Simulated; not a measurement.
AsSb as a puckered monolayer was relaxed with 5 functionals, cell and atoms free, the symmetry of the start kept (meshes: PBE 4×6×1, r2SCAN 6×6×1, PBEsol 6×6×1, LDA 6×6×1, HSE06 4×4×1). The cell comes from a prototype generator: it can be a known phase or a hypothetical one. Spin polarisation is off.

The PBE result:
```
CELL_PARAMETERS angstrom
4.60421 0.00000 0.00000
0.00000 4.08372 0.00000
0.00000 0.00000 28.62406
ATOMIC_POSITIONS crystal
As 0.03663 0.00000 0.37439
Sb 0.43072 0.50000 0.38088
Sb 0.56928 0.50000 0.28290
As 0.96337 0.00000 0.28939
```
Two periodic directions, a and b.

The sheet's in-plane cell has a = 4.604 Å, b = 4.084 Å (γ = 90.0°), and its outermost atoms lie 2.80 Å apart along the normal. As is surrounded by 1 As at 2.46 Å and 2 Sb at 2.74 Å; Sb is surrounded by 2 As at 2.74 Å and 1 Sb at 2.88 Å.

**Question.** Order the functionals by the relaxed area, smallest first.
A. PBE
B. PBEsol
C. LDA
D. HSE06
E. r2SCAN

**Answer.** C (4.41 Å²/atom), B (4.49 Å²/atom), D (4.65 Å²/atom), A (4.70 Å²/atom), E (4.85 Å²/atom).

**Question.** How does the cell change with r2SCAN?

**Answer.** a = 4.913 Å, b = 3.945 Å; the area differs by +3.1 % from PBE's. Around As lie 1 As at 2.44 Å and 2 Sb at 2.68 Å; around Sb lie 2 As at 2.68 Å and 1 Sb at 2.87 Å.

**Question.** How does the cell change with PBEsol?

**Answer.** a = 4.464 Å, b = 4.026 Å; the area differs by -4.4 % from PBE's. Around As lie 1 As at 2.43 Å and 2 Sb at 2.71 Å; around Sb lie 2 As at 2.71 Å and 1 Sb at 2.85 Å.

**Question.** Held at the r2SCAN cell, what mean stress do LDA and PBE find, and does its sign point to their own minimum?

**Answer.** Not in every case. LDA -1.54 N/m, and its relaxed area is -9.0 % from r2SCAN's; PBE +0.77 N/m, and its relaxed area is -3.0 % from r2SCAN's. Compression counts positive, so a positive stress asks for a larger cell. For PBE the signs differ: the stress is read with the atoms held, and they move too when that functional relaxes the cell.

Wall-clock times with 4 atoms in the input: LDA single point, 10 s on 2 threads; PBE band structure, 16 s on 2 threads; PBEsol relaxation, 20 s on one NVIDIA H100 GPU, with 2 threads; LDA relaxation, 24 s on one NVIDIA H100 GPU, with 2 threads; r2SCAN relaxation, 34 s on one NVIDIA H100 GPU, with 2 threads; PBE relaxation, 38 s on one NVIDIA H100 GPU, with 2 threads; HSE06 relaxation, 4.7 min on one NVIDIA H100 GPU, with 2 threads. They ran on 2 threads of AMD EPYC 7R13 (Zen 3), plus one NVIDIA H100 GPU for 5 of the runs. This isn't a like-for-like benchmark. The hosts were shared with other jobs. The program was a development build.
